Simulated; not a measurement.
Computed with DFT PBE, scalar-relativistic, plane waves, PAW. All cells share a 420 eV cutoff and Γ-centred k meshes spaced at most about 0.3 Å⁻¹ (2π included). No spin polarisation in the final relaxations.

Temperature and zero-point effects are left out.

Two forms of Al3InN4 were relaxed alike.

A. Space group I4/mmm (No. 139), tetragonal, a = 4.301 Å, c = 8.433 Å. Al on a site of symmetry 4/mmm has 2 N at 1.96 Å and 4 N at 2.15 Å; around Al on a site of symmetry -4m2 lie 6 N at 2.11–2.16 Å; around In lie 6 N at 2.15–2.26 Å; around N on a site of symmetry 4mm lie 1 Al at 1.96 Å, 4 Al at 2.16 Å and 1 In at 2.26 Å; around N on a site of symmetry mmm lie 4 Al at 2.11–2.15 Å and 2 In at 2.15 Å.

B. Space group P-4m2 (No. 115), tetragonal, a = 3.221 Å, c = 9.139 Å. Al on a site of symmetry 2mm is surrounded by 4 N at 1.91–1.93 Å; around Al on a site of symmetry -4m2 lie 4 N at 1.93 Å; In is surrounded by 4 N at 2.15 Å; N on its first site has 2 Al at 1.91 Å and 2 In at 2.15 Å; N on its second site is surrounded by 4 Al at 1.93 Å.

Question: Which form is favoured at zero pressure, and by what margin per atom?

Answer: B is lower, by 0.32 eV/atom. A has Al and In ordered on rock salt sites, space group I4/mmm (No. 139), 9.8 Å³/atom and a gap of 2.20 eV on its mesh; B has Al and In ordered on zinc blende sites, space group P-4m2 (No. 115), 11.9 Å³/atom and a gap of 1.94 eV. Counting N atoms around Al and In (those within 1.25 times the shortest such distance or 1.15 times the sum of covalent radii; a plus sign parts nearer from farther groups; a slash parts the counts of unlike sites), A has Al 2+4/6, In 6 and B has Al 4, In 4. The lower one is the more open, so pressure narrows the difference. Both come from invented guesses.

Kohn–Sham gaps at this level usually fall short of measured ones. With atoms moved at random, I4/mmm came back. Other cells relaxed within their symmetry can be saddle points.

Cost: of two of the runs behind this (PBE cell relaxation; inputs of 8 atoms), the shorter needed 91 s of wall time and the longer 1.7 min, on one thread of Arm Neoverse N1. Launch command: `dft run input.yaml --threads 1 --pin off --max-ram 2560MiB --backend cpu --events-out ev --progress --plain --runs-dir out`. The hosts were shared with other jobs. The program was a development build.
